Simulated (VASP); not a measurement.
# GaBi in VASP: one cell, several levels of theory

GaBi in the zincblende structure is computed at one geometry. Runs: PBE, r2SCAN, LDA, PBEsol, PBE+SOC. The results are then set beside those of the unnamed code for the same cell. This is a trial cell built on a prototype, not taken from a measured structure, and it needn't be the compound's ground state.

Program: VASP 6.6.1. PAW datasets, plane waves. Computed, not measured; no magnetism was allowed, and the structure may never have been made.

**1. Starting point**

The cell comes from an earlier relaxation with r2SCAN in another program.

It is cubic, F-43m (No. 216); a = 6.358 Å in the conventional setting, 32.12 Å³ an atom. Near Ga stand 4 Bi at 2.75 Å; near Bi stand 4 Ga at 2.75 Å.

Coordinates:

```
CELL_PARAMETERS angstrom
0.00000 3.17891 3.17891
3.17891 0.00000 3.17891
3.17891 3.17891 0.00000
ATOMIC_POSITIONS crystal
Ga 0.00000 0.00000 0.00000
Bi 0.25000 0.25000 0.25000
```

**2. PBE at this geometry**

File INCAR:

```
ENCUT = 520.000000
SIGMA = 0.020000
EDIFF = 1.00e-07
GGA = PE
PREC = Accurate
IBRION = -1
ISIF = 2
ISMEAR = -1
NBANDS = 21
NELM = 120
NSW = 0
LASPH = .TRUE.
LCHARG = .FALSE.
LWAVE = .FALSE.
LREAL = .FALSE.
```

File KPOINTS:

```
KPOINTS created by Atomic Simulation Environment
0
Gamma
8 8 8
0 0 0
```

File KPOINTS_OPT:

```
special points
6
Reciprocal
0.0000000000 0.0000000000 0.0000000000 1
0.5000000000 0.0000000000 0.5000000000 1
0.5000000000 0.2500000000 0.7500000000 1
0.3750000000 0.3750000000 0.7500000000 1
0.5000000000 0.5000000000 0.5000000000 1
0.6250000000 0.2500000000 0.6250000000 1
```

File POSCAR:

```
Ga Bi
 1.0000000000000000
    -0.0000000000000000    3.1789070328371611    3.1789070328371611
     3.1789070328371611    0.0000000000000000    3.1789070328371611
     3.1789070328371611    3.1789070328371611    0.0000000000000000
 Ga  Bi
   1   1
Cartesian
  0.0000000000000000 -0.0000000000000000 -0.0000000000000000
  1.5894535164185803  1.5894535164185803  1.5894535164185803
```

Potentials: the recommended PBE PAW datasets, 28 valence electrons in the neutral cell.

OSZICAR:

```text
N       E                     dE             d eps       ncg     rms          rms(c)
DAV:   1     0.222663218313E+03    0.22266E+03   -0.15014E+04  1255   0.189E+03
DAV:   2     0.144397854448E+02   -0.20822E+03   -0.20395E+03  1258   0.426E+02
DAV:   3    -0.614292330288E+01   -0.20583E+02   -0.20486E+02  1403   0.130E+02
DAV:   4    -0.676218984973E+01   -0.61927E+00   -0.61881E+00  1507   0.245E+01
DAV:   5    -0.678621506874E+01   -0.24025E-01   -0.24024E-01  1570   0.439E+00    0.176E+00
DAV:   6    -0.676257850678E+01    0.23637E-01   -0.46750E-02  1740   0.295E+00    0.103E+00
DAV:   7    -0.675414684973E+01    0.84317E-02   -0.29343E-02  1594   0.182E+00    0.172E-01
DAV:   8    -0.675516713551E+01   -0.10203E-02   -0.45390E-03  1398   0.727E-01    0.707E-02
DAV:   9    -0.675562403032E+01   -0.45689E-03   -0.59240E-04  1433   0.223E-01    0.212E-02
DAV:  10    -0.675569256406E+01   -0.68534E-04   -0.98377E-05  1433   0.669E-02    0.866E-03
DAV:  11    -0.675569949831E+01   -0.69343E-05   -0.15839E-05  1374   0.356E-02    0.187E-03
DAV:  12    -0.675570002534E+01   -0.52703E-06   -0.15896E-06  1558   0.132E-02    0.868E-04
DAV:  13    -0.675570011448E+01   -0.89138E-07   -0.16282E-07  1160   0.528E-03
   1 F= -.67557001E+01 E0= -.67550163E+01  d E =-.136758E-02
       N       E                     dE             ncg
DAV:   1     0.106760248938E+04   -0.49905E+04      260
DAV:   2    -0.127128145864E+03   -0.11947E+04      262
DAV:   3    -0.239698939638E+03   -0.11257E+03      292
DAV:   4    -0.243075564822E+03   -0.33766E+01      313
DAV:   5    -0.243228968626E+03   -0.15340E+00      363
DAV:   6    -0.243234115503E+03   -0.51469E-02      348
DAV:   7    -0.243234218161E+03   -0.10266E-03      363
DAV:   8    -0.243234220705E+03   -0.25440E-05      353
DAV:   9    -0.243234220751E+03   -0.45661E-07      235
```

The lines after F= are the extra pass for the points of KPOINTS_OPT, at fixed density; their E is not a total energy.

Parts of OUTCAR:

```text
k-points           NKPTS =     29   k-points in BZ     NKDIM =     29   number of bands    NBANDS=     21

   NELECT =      28.0000    total number of electrons

   dimension x,y,z NGX =    36 NGY =   36 NGZ =   36
   dimension x,y,z NGXF=    72 NGYF=   72 NGZF=   72

  energy-cutoff  :      520.00
  volume of cell :       64.25
      direct lattice vectors                 reciprocal lattice vectors
     0.000000000  3.178907033  3.178907033    -0.157286764  0.157286764  0.157286764
     3.178907033  0.000000000  3.178907033     0.157286764 -0.157286764  0.157286764
     3.178907033  3.178907033  0.000000000     0.157286764  0.157286764 -0.157286764

 k-points in reciprocal lattice and weights: KPOINTS created by Atomic Simulation Env
   0.00000000  0.00000000  0.00000000       0.002
   0.12500000  0.00000000  0.00000000       0.016
   0.25000000  0.00000000  0.00000000       0.016
   0.37500000  0.00000000  0.00000000       0.016
   0.50000000  0.00000000  0.00000000       0.008
   0.12500000  0.12500000  0.00000000       0.012
   0.25000000  0.12500000  0.00000000       0.047
   0.37500000  0.12500000  0.00000000       0.047
[... 21 more k-points ...]

 E-fermi :   4.3465

 k-point     1 :       0.0000    0.0000    0.0000
  band No.  band energies     occupation
      1     -18.1172      2.00000
      2     -18.1172      2.00000
      3     -18.1172      2.00000
      4     -18.0824      2.00000
      5     -18.0824      2.00000
      6     -10.5652      2.00000
      7     -10.5652      2.00000
      8     -10.5652      2.00000
      9     -10.5278      2.00000
     10     -10.5278      2.00000
     11      -7.7024      2.00000
     12       2.7082      2.00000
     13       4.5873      0.00001
     14       4.5873      0.00001
     15       4.5873      0.00001
     16       7.2636      0.00000
     17       7.2636      0.00000
     18       7.2636      0.00000
     19       9.5167      0.00000
     20      13.3369      0.00000
     21      13.3434      0.00000

 k-point     2 :       0.1250    0.0000    0.0000
  band No.  band energies     occupation
      1     -18.1171      2.00000
      2     -18.1161      2.00000
      3     -18.1161      2.00000
      4     -18.0821      2.00000
      5     -18.0821      2.00000
      6     -10.5713      2.00000
      7     -10.5637      2.00000
      8     -10.5637      2.00000
      9     -10.5282      2.00000
     10     -10.5282      2.00000
     11      -7.5733      2.00000
     12       1.6703      2.00000
     13       4.3464      1.00220
     14       4.3464      1.00218
     15       4.8326      0.00000
     16       7.5846      0.00000
     17       7.5846      0.00000
     18       7.6445      0.00000
     19      10.4024      0.00000
     20      12.3308      0.00000
     21      12.3308      0.00000

 k-point     3 :       0.2500    0.0000    0.0000
  band No.  band energies     occupation
      1     -18.1169      2.00000
      2     -18.1138      2.00000
      3     -18.1138      2.00000
      4     -18.0814      2.00000
      5     -18.0814      2.00000
      6     -10.5854      2.00000
      7     -10.5603      2.00000
      8     -10.5603      2.00000
      9     -10.5289      2.00000
     10     -10.5289      2.00000
     11      -7.2200      2.00000
     12       0.0664      2.00000
     13       3.9141      2.00000
     14       3.9141      2.00000
     15       4.6056      0.00000
     16       8.0886      0.00000
     17       8.0886      0.00000
     18       9.0803      0.00000
     19      11.1284      0.00000
     20      12.0930      0.00000
     21      12.0930      0.00000

 k-point     4 :       0.3750    0.0000    0.0000
  band No.  band energies     occupation
      1     -18.1168      2.00000
      2     -18.1118      2.00000
      3     -18.1118      2.00000
      4     -18.0802      2.00000
      5     -18.0802      2.00000
      6     -10.5987      2.00000
      7     -10.5572      2.00000
      8     -10.5572      2.00000
      9     -10.5294      2.00000
     10     -10.5294      2.00000
     11      -6.7766      2.00000
     12      -1.2276      2.00000
     13       3.5885      2.00000
     14       3.5885      2.00000
     15       4.3110      1.70941
     16       8.2703      0.00000
     17       8.2703      0.00000
     18      10.7097      0.00000
     19      11.1346      0.00000
     20      12.8870      0.00000
     21      12.8870      0.00000

 k-point     5 :       0.5000    0.0000    0.0000
  band No.  band energies     occupation
      1     -18.1167      2.00000
      2     -18.1110      2.00000
      3     -18.1110      2.00000
      4     -18.0797      2.00000
      5     -18.0797      2.00000
      6     -10.6041      2.00000
      7     -10.5560      2.00000
      8     -10.5560      2.00000
      9     -10.5295      2.00000
     10     -10.5295      2.00000
     11      -6.5486      2.00000
     12      -1.7508      2.00000
     13       3.4722      2.00000
     14       3.4722      2.00000
     15       4.2009      1.99862
     16       8.2736      0.00000
     17       8.2736      0.00000
     18      10.5811      0.00000
     19      13.2857      0.00000
     20      13.4025      0.00000
     21      13.8757      0.00000

 k-point     6 :       0.1250    0.1250    0.0000
  band No.  band energies     occupation
      1     -18.1185      2.00000
      2     -18.1151      2.00000
      3     -18.1151      2.00000
      4     -18.0830      2.00000
      5     -18.0812      2.00000
      6     -10.5750      2.00000
      7     -10.5622      2.00000
      8     -10.5622      2.00000
      9     -10.5287      2.00000
     10     -10.5282      2.00000
     11      -7.5299      2.00000
     12       1.5225      2.00000
     13       3.9482      2.00000
     14       3.9482      2.00000
     15       5.6648      0.00000
     16       6.6658      0.00000
     17       8.1491      0.00000
     18       8.1491      0.00000
     19      10.6118      0.00000
     20      11.2844      0.00000
     21      13.5054      0.00000

[... the tables of k-points 7 to 29 left out ...]

  Total        0.7296839      0.7296839      0.7296839     -0.0000000      0.0000000     -0.0000000
  in kB       18.1962485     18.1962485     18.1962485     -0.0000000      0.0000000     -0.0000000
  external PRESSURE =      18.1962485 kB  Pullay stress =       0.0000000 kB

 POSITION                                       TOTAL-FORCE (eV/Angst)
 -----------------------------------------------------------------------------------
      0.00000      0.00000      0.00000         0.000000      0.000000     -0.000000
      1.58945      1.58945      1.58945        -0.000000     -0.000000      0.000000
 -----------------------------------------------------------------------------------
    total drift:                                0.000001      0.000001      0.000001

  FREE ENERGIE OF THE ION-ELECTRON SYSTEM (eV)
  ---------------------------------------------------
  free  energy   TOTEN  =        -6.7557001145 eV

  energy  without entropy=       -6.7543325326  energy(sigma->0) =       -6.75501632
```

The levels at the points of KPOINTS_OPT are read from vasprun.xml.

Levels at the named points, in eV from the top of band v (v: the last filled band by count, c: the next):

```tsv
point	v−1	v	c	c+1
Γ	0.00	0.00	0.00	2.68
X	-2.45	-2.45	0.86	1.00
W	-3.16	-2.91	3.34	3.50
K	-3.39	-2.09	1.18	3.51
L	-1.12	-1.12	-0.39	3.69
U	-3.39	-2.09	1.18	3.51
```

With PBE the last filled band overlaps the next by 0.39 eV, so there is no gap. Pressure: 1.82 GPa; the forces vanish within 0.01 eV/Å.

**3. Single point with r2SCAN**

Edit INCAR of step 2 so:

```diff
@@ -3,3 +3,4 @@
 EDIFF = 1.00e-07
-GGA = PE
+ALGO = Normal
+METAGGA = R2SCAN
 PREC = Accurate
```

KPOINTS is that of step 2.

KPOINTS_OPT is that of step 2.

POSCAR is that of step 2.

OSZICAR:

```text
N       E                     dE             d eps       ncg     rms          rms(c)
DAV:   1     0.161617669274E+03    0.16162E+03   -0.15345E+04  1255   0.193E+03
DAV:   2    -0.527291063761E+02   -0.21435E+03   -0.20991E+03  1248   0.436E+02
DAV:   3    -0.739818292879E+02   -0.21253E+02   -0.21152E+02  1426   0.133E+02
DAV:   4    -0.746534961355E+02   -0.67167E+00   -0.67128E+00  1534   0.256E+01
DAV:   5    -0.746785836084E+02   -0.25087E-01   -0.25087E-01  1575   0.453E+00    0.204E+00
DAV:   6    -0.699807357187E+02    0.46978E+01   -0.11396E+00  1468   0.161E+01    0.111E+00
DAV:   7    -0.699794175101E+02    0.13182E-02   -0.50649E-02  1531   0.254E+00    0.622E-01
DAV:   8    -0.699847559362E+02   -0.53384E-02   -0.30616E-02  1576   0.131E+00    0.125E-01
DAV:   9    -0.699840251547E+02    0.73078E-03   -0.67781E-03  1462   0.128E+00    0.407E-02
DAV:  10    -0.699841098098E+02   -0.84655E-04   -0.41311E-04  1461   0.225E-01    0.155E-02
DAV:  11    -0.699841048412E+02    0.49687E-05   -0.41493E-05  1783   0.625E-02    0.862E-03
DAV:  12    -0.699841038883E+02    0.95282E-06   -0.15430E-05  1458   0.346E-02    0.131E-03
DAV:  13    -0.699841043858E+02   -0.49742E-06   -0.13718E-06  1493   0.126E-02    0.834E-04
DAV:  14    -0.699841049603E+02   -0.57454E-06   -0.90956E-08  1076   0.311E-03    0.218E-04
DAV:  15    -0.699841050456E+02   -0.85269E-07   -0.23327E-08   799   0.200E-03
   1 F= -.69984105E+02 E0= -.69983937E+02  d E =-.335556E-03
       N       E                     dE             ncg
DAV:   1     0.100400041957E+04   -0.50541E+04      260
DAV:   2    -0.227296214168E+03   -0.12313E+04      267
DAV:   3    -0.342759573321E+03   -0.11546E+03      287
DAV:   4    -0.346343146077E+03   -0.35836E+01      313
DAV:   5    -0.346523417963E+03   -0.18027E+00      374
DAV:   6    -0.346526786704E+03   -0.33687E-02      324
DAV:   7    -0.346526934199E+03   -0.14749E-03      374
DAV:   8    -0.346526936289E+03   -0.20903E-05      319
DAV:   9    -0.346526936345E+03   -0.55459E-07      230
```

Parts of OUTCAR:

```text
k-points           NKPTS =     29   k-points in BZ     NKDIM =     29   number of bands    NBANDS=     21

   NELECT =      28.0000    total number of electrons

   dimension x,y,z NGX =    36 NGY =   36 NGZ =   36
   dimension x,y,z NGXF=    72 NGYF=   72 NGZF=   72

  energy-cutoff  :      520.00
  volume of cell :       64.25
      direct lattice vectors                 reciprocal lattice vectors
     0.000000000  3.178907033  3.178907033    -0.157286764  0.157286764  0.157286764
     3.178907033  0.000000000  3.178907033     0.157286764 -0.157286764  0.157286764
     3.178907033  3.178907033  0.000000000     0.157286764  0.157286764 -0.157286764

 k-points in reciprocal lattice and weights: KPOINTS created by Atomic Simulation Env
   0.00000000  0.00000000  0.00000000       0.002
   0.12500000  0.00000000  0.00000000       0.016
   0.25000000  0.00000000  0.00000000       0.016
   0.37500000  0.00000000  0.00000000       0.016
   0.50000000  0.00000000  0.00000000       0.008
   0.12500000  0.12500000  0.00000000       0.012
   0.25000000  0.12500000  0.00000000       0.047
   0.37500000  0.12500000  0.00000000       0.047
[... 21 more k-points ...]

 E-fermi :   4.2337

 k-point     1 :       0.0000    0.0000    0.0000
  band No.  band energies     occupation
      1     -18.8895      2.00000
      2     -18.8895      2.00000
      3     -18.8895      2.00000
      4     -18.8468      2.00000
      5     -18.8468      2.00000
      6     -11.2349      2.00000
      7     -11.2349      2.00000
      8     -11.2349      2.00000
      9     -11.1919      2.00000
     10     -11.1919      2.00000
     11      -8.3573      2.00000
     12       2.7864      2.00000
     13       4.3999      0.00049
     14       4.3999      0.00049
     15       4.3999      0.00049
     16       7.2847      0.00000
     17       7.2848      0.00000
     18       7.2848      0.00000
     19       9.8230      0.00000
     20      13.6316      0.00000
     21      13.6316      0.00000

 k-point     2 :       0.1250    0.0000    0.0000
  band No.  band energies     occupation
      1     -18.8894      2.00000
      2     -18.8883      2.00000
      3     -18.8883      2.00000
      4     -18.8465      2.00000
      5     -18.8465      2.00000
      6     -11.2416      2.00000
      7     -11.2333      2.00000
      8     -11.2333      2.00000
      9     -11.1923      2.00000
     10     -11.1923      2.00000
     11      -8.2194      2.00000
     12       1.5635      2.00000
     13       4.1489      1.97159
     14       4.1489      1.97155
     15       4.7965      0.00000
     16       7.6211      0.00000
     17       7.6212      0.00000
     18       7.7286      0.00000
     19      10.7027      0.00000
     20      12.6319      0.00000
     21      12.6319      0.00000

 k-point     3 :       0.2500    0.0000    0.0000
  band No.  band energies     occupation
      1     -18.8892      2.00000
      2     -18.8856      2.00000
      3     -18.8856      2.00000
      4     -18.8456      2.00000
      5     -18.8456      2.00000
      6     -11.2570      2.00000
      7     -11.2296      2.00000
      8     -11.2296      2.00000
      9     -11.1931      2.00000
     10     -11.1931      2.00000
     11      -7.8414      2.00000
     12      -0.1916      2.00000
     13       3.6953      2.00000
     14       3.6953      2.00000
     15       4.6237      0.00000
     16       8.1558      0.00000
     17       8.1559      0.00000
     18       9.2742      0.00000
     19      11.4239      0.00000
     20      12.3845      0.00000
     21      12.3845      0.00000

 k-point     4 :       0.3750    0.0000    0.0000
  band No.  band energies     occupation
      1     -18.8890      2.00000
      2     -18.8833      2.00000
      3     -18.8833      2.00000
      4     -18.8444      2.00000
      5     -18.8444      2.00000
      6     -11.2715      2.00000
      7     -11.2260      2.00000
      8     -11.2260      2.00000
      9     -11.1937      2.00000
     10     -11.1937      2.00000
     11      -7.3648      2.00000
     12      -1.5851      2.00000
     13       3.3519      2.00000
     14       3.3519      2.00000
     15       4.3387      0.01044
     16       8.3560      0.00000
     17       8.3561      0.00000
     18      10.9417      0.00000
     19      11.4670      0.00000
     20      13.2244      0.00000
     21      13.2244      0.00000

 k-point     5 :       0.5000    0.0000    0.0000
  band No.  band energies     occupation
      1     -18.8890      2.00000
      2     -18.8824      2.00000
      3     -18.8824      2.00000
      4     -18.8438      2.00000
      5     -18.8438      2.00000
      6     -11.2772      2.00000
      7     -11.2246      2.00000
      8     -11.2246      2.00000
      9     -11.1939      2.00000
     10     -11.1939      2.00000
     11      -7.1181      2.00000
     12      -2.1482      2.00000
     13       3.2289      2.00000
     14       3.2290      2.00000
     15       4.2298      1.09743
     16       8.3633      0.00000
     17       8.3634      0.00000
     18      10.8235      0.00000
     19      13.7158      0.00000
     20      13.7812      0.00000
     21      14.2933      0.00000

 k-point     6 :       0.1250    0.1250    0.0000
  band No.  band energies     occupation
      1     -18.8910      2.00000
      2     -18.8871      2.00000
      3     -18.8871      2.00000
      4     -18.8475      2.00000
      5     -18.8454      2.00000
      6     -11.2456      2.00000
      7     -11.2317      2.00000
      8     -11.2317      2.00000
      9     -11.1928      2.00000
     10     -11.1923      2.00000
     11      -8.1730      2.00000
     12       1.4119      2.00000
     13       3.7362      2.00000
     14       3.7363      2.00000
     15       5.6535      0.00000
     16       6.7064      0.00000
     17       8.2131      0.00000
     18       8.2131      0.00000
     19      10.9209      0.00000
     20      11.5446      0.00000
     21      13.8119      0.00000

[... the tables of k-points 7 to 29 left out ...]

  Total       -0.0366404     -0.0366404     -0.0366404     -0.0000000      0.0000000      0.0000000
  in kB       -0.9137084     -0.9137084     -0.9137084     -0.0000000      0.0000000      0.0000000
  external PRESSURE =      -0.9137084 kB  Pullay stress =       0.0000000 kB

 POSITION                                       TOTAL-FORCE (eV/Angst)
 -----------------------------------------------------------------------------------
      0.00000      0.00000      0.00000         0.000000      0.000000      0.000000
      1.58945      1.58945      1.58945        -0.000000     -0.000000     -0.000000
 -----------------------------------------------------------------------------------
    total drift:                                0.000005      0.000005      0.000005

  FREE ENERGIE OF THE ION-ELECTRON SYSTEM (eV)
  ---------------------------------------------------
  free  energy   TOTEN  =       -69.9841050456 eV

  energy  without entropy=      -69.9837694893  energy(sigma->0) =      -69.98393727
```

The levels at the points of KPOINTS_OPT are read from vasprun.xml.

Band energies at the special points (eV, zero at the top of v, the last band that the electrons fill by count):

```tsv
point	v−1	v	c	c+1
Γ	0.00	0.00	0.00	2.88
X	-2.56	-2.56	1.09	1.21
W	-3.27	-3.02	3.66	3.84
K	-3.51	-2.18	1.41	3.82
L	-1.17	-1.17	-0.17	3.96
U	-3.51	-2.18	1.41	3.82
```

r2SCAN: no gap; the band counted as the lowest empty one dips 0.17 eV below the top of the last filled one. The pressure is -0.09 GPa; the forces vanish within 0.01 eV/Å.

(Continued in part 2 of 3.)
